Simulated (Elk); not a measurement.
# A metal with nuclear charge 47.53 (Ag–Cd)

The nuclei carry fractional charges, and the cell as many electrons: an alchemical model of alloying.

Elk 11.2.3 (with local patches), all-electron APW+lo, LDA, scalar-relativistic bands, R·Kmax = 7.5, lmax = 8, energies extrapolated to zero smearing, Fermi–Dirac smearing of 0.054 eV, spheres of 2.60 bohr, meshes bcc 16×16×16, fcc 15×15×15, hcp 14×14×8; all structures at 20.63 Å³/atom, hcp at c/a = 1.62. For eight real non-magnetic metals such differences agreed with a second LAPW code within 2 meV/atom on the same meshes, but the meshes themselves leave up to 10 meV/atom. N(EF) comes from the interpolated density of states. The volume was set, not relaxed.

**Question.** Which structure is lowest at this volume?

**Answer.** hcp, 5 meV/atom below fcc, too close to call on these meshes:

| structure | E − E(bcc, no spin) (meV/atom) | N(EF), interpolated DOS (states/eV/atom) |
| --- | --- | --- |
| bcc | 0.0 | 0.27 |
| fcc | -4.8 | 0.29 |
| hcp | -9.4 | 0.33 |

Time and hardware: 3 timed runs behind this took 21 to 52 s of wall time each, on one thread of Arm Neoverse N1. Launch command: `OMP_NUM_THREADS=1 elk`. The hosts were shared, so the times are rough.
